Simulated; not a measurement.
Method: DFT PBE, scalar-relativistic, plane waves, PAW. All cells share a 420 eV cutoff and Γ-centred k meshes spaced at most about 0.3 Å⁻¹ (about 0.25 or finer for metals, 2π included). No spin polarisation in the final relaxations.

Temperature and zero-point effects are left out.

Compare these two cells of InAs2, each relaxed at this level.

A.

```xyz
3
Lattice="5.2628 0.0000 0.0000 -2.6314 4.5577 0.0000 0.0000 0.0000 2.8002" Properties=species:S:1:pos:R:3 pbc="T T T"
In    0.0000    0.0000    1.4001
As    0.0000    3.0385    1.4001
As    2.6314    1.5192    1.4001
```

B.

```xyz
6
Lattice="-2.9474 2.9474 3.9267 2.9474 -2.9474 3.9267 2.9474 2.9474 -3.9267" Properties=species:S:1:pos:R:3 pbc="T T T"
In    0.0000    0.0000    1.9634
In    0.0000    0.0000    5.8901
As    0.8867    3.8341    0.0000
As    2.0607    0.8867    0.0000
As    2.0607   -0.8867    3.9267
As    0.8867    2.0607    3.9267
```

Question: Which would you expect to be lower, and how large is the difference?

Answer: B is lower, by 95 meV/atom. A has space group P6/mmm (No. 191), 22.4 Å³/atom and no gap on its mesh; B has space group I4/mcm (No. 140), 22.7 Å³/atom and no gap. Counting As atoms around In (those within 1.25 times the shortest such distance or 1.15 times the sum of covalent radii), A has In 6 and B has In 8. B holds As–As pairs (shortest 2.51 Å); in A the shortest As–As distance is 2.80 Å, near bonding range too. Even the lower one lies +0.13 eV/atom against the reference forms of the elements (uncorrected), so neither is stable at this level. Both come from invented guesses. A third cell relaxed alike, in P6_3/mmc, lies 70 meV/atom below the lower of the two.

In P6/mmm an odd number of electrons in the primitive cell allows no gap without spin; a larger cell or a magnetic state could open one. A magnetic state wasn't ruled out in cells without spin, among them P6/mmm. Cells relaxed within their symmetry can be saddle points.

B's advantage probably comes mainly from its arsenic pairs. At 2.51 Å they have about the length of an As–As single bond, whereas in A each As sits in a straight chain with contacts of 2.80 Å, stretched and weaker. A's flat, eclipsed layers also stack In directly over In at that same short repeat, well below the spacing in indium metal. The volumes are nearly equal, so packing density hardly explains the gap in energy.

Electron counting fits the metallic result for B: a singly bonded As₂ unit needs four electrons to fill its shells, but In³⁺ supplies only three, which leaves antibonding π* states of the pair partly empty. The pairing therefore lowers the energy without giving a closed-shell compound.

Comparison with the elements even understates the instability, since the well-known competitor is zinc-blende InAs plus arsenic, and InAs lies below its elements. The P6_3/mmc cell, though lower than B, is still above the elements, so the ordering ranks unfavourable candidates and doesn't point to a stable InAs₂.

Timing: 3 of the runs behind this (PBE cell relaxation; inputs of 3 to 6 atoms) took 1.8 to 23 min of wall time each, on one thread of AMD EPYC (Zen 3). Launch command: `dft run input.yaml --threads 1 --pin off --max-ram 2560MiB --backend cpu --events-out ev --progress --plain --runs-dir out`. The hosts were shared, so the times are rough. The program was a development build.
